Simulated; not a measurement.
# ZrIr3: pressure and energy above relaxed cell against volume per atom

All results are calculated. Plane-wave density functional theory, PAW datasets, Gaussian smearing 0.05 eV: one cell in which all forces lie under 0.002 eV/angstrom; stress (xx yy zz yz xz xy) and pressure positive in compression; site moments are of spin alone; formation energy from the elements run alike, uncorrected.

Cell of the first row (space group Pm-3m, No. 221):
```
cell vectors (Å)
   3.8798     0.0000     0.0000
   0.0000     3.8798     0.0000
   0.0000     0.0000     3.8798
atoms (fractions of the cell vectors)
Zr  0.00000  0.00000  0.00000
Ir  0.00000  0.50000  0.50000
Ir  0.50000  0.50000  0.00000
Ir  0.50000  0.00000  0.50000
```

Settings of every row: paw set soft_2; functional PBEsol; spin treatment none; moment partition spheres; spin axis none; wave cutoff 420 eV; k mesh 8x8x8; SCF start atoms; lower state search light; symmetry use detected.

Atom first moment, atom hubbard u: 0 on all atoms.

Limits: formation energy without spin-orbit coupling on heavy elements.

```csv
row,volume per atom (Å³),pressure (GPa),energy above relaxed cell (meV per atom),formation energy (eV per atom)
1,14.6,13.32,24.24,-0.7121
2,14.904,6.28,5.8,-0.7305
3,14.991,4.42,2.94,-0.7334
4,15.209,-0.01,0,-0.7363
5,15.444,-4.40,3.3,-0.733
6,15.513,-5.61,5.47,-0.7309
7,15.817,?,?,?
```

Question: what pressure and energy above relaxed cell should row 7 give?

Worked fit of pressure. Take u = (V_r/V)^(2/3) − 1 with V_r = 15.1 Å³ an atom, which is twice the finite (Eulerian) strain; such expansions in the strain, on which the Birch-Murnaghan equation of state is built, carry the rest volume and the bulk modulus. The shown rows have u = 0.0227, 0.00875, 0.00484, -0.00478, -0.01491, -0.01783. Least squares give pressure = 2.155 + 460.25 × u + 1389 × u² GPa; a straight line predicts inner rows, each left out in turn, worse (root mean square 0.26 against 0.0081 GPa). The rows lie off it by 0.00, -0.01, 0.00, 0.00, 0.00, 0.00. The pressure vanishes at u = -0.0048, or V = 15.21 Å³ an atom, and there the bulk modulus at fixed shape and fractions is B = −V dP/dV = (2/3)(1 + u) dP/du = 297 GPa. The withheld row has u = -0.03045, so the fit gives 2.155 + 460.25 × (-0.03045) + 1389 × (-0.03045)² = -10.57 GPa.

The calculation gave -10.62 GPa. The fit lies 0.05 GPa (0.21 % of the column's range) above it; its largest miss of a shown row is 0.01 GPa. This row lies beyond the range of the fit.

Worked fit of energy above relaxed cell. Take u = (V_r/V)^(2/3) − 1 with V_r = 15.1 Å³ an atom, which is twice the finite (Eulerian) strain; such expansions in the strain, on which the Birch-Murnaghan equation of state is built, carry the rest volume and the bulk modulus. The shown rows have u = 0.0227, 0.00875, 0.00484, -0.00478, -0.01491, -0.01783. Least squares give energy above relaxed cell = 0.697 + 305.73 × u + 32200 × u² meV per atom; a straight line predicts inner rows, each left out in turn, worse (root mean square 6.1 against 0.037 meV per atom). The rows lie off it by 0.01, -0.04, 0.01, 0.03, 0.00, -0.01. Its lowest point lies at u = -0.0047, or V = 15.21 Å³ an atom, and the curvature there gives the bulk modulus at fixed shape and fractions, B = (4/9)(1 + u)² E″(u)/V = 299 GPa. The withheld row has u = -0.03045, so the fit gives 0.697 + 305.73 × (-0.03045) + 32200 × (-0.03045)² = 21.24 meV per atom.

The calculation gave 20.98 meV per atom. The fit lies 0.26 meV per atom (1.2 % of the value, 1.1 % of the column's range) above it; its largest miss of a shown row is 0.04 meV per atom. This row lies beyond the range of the fit.

The other values of row 7: formation energy -0.7153 eV per atom.

Time and hardware: 7 timed runs behind this (PBEsol single point; inputs of 4 atoms) took 2.1 to 2.3 s of wall time each (median 2.2 s), on 4 threads (processor not recorded). The program was a development build.
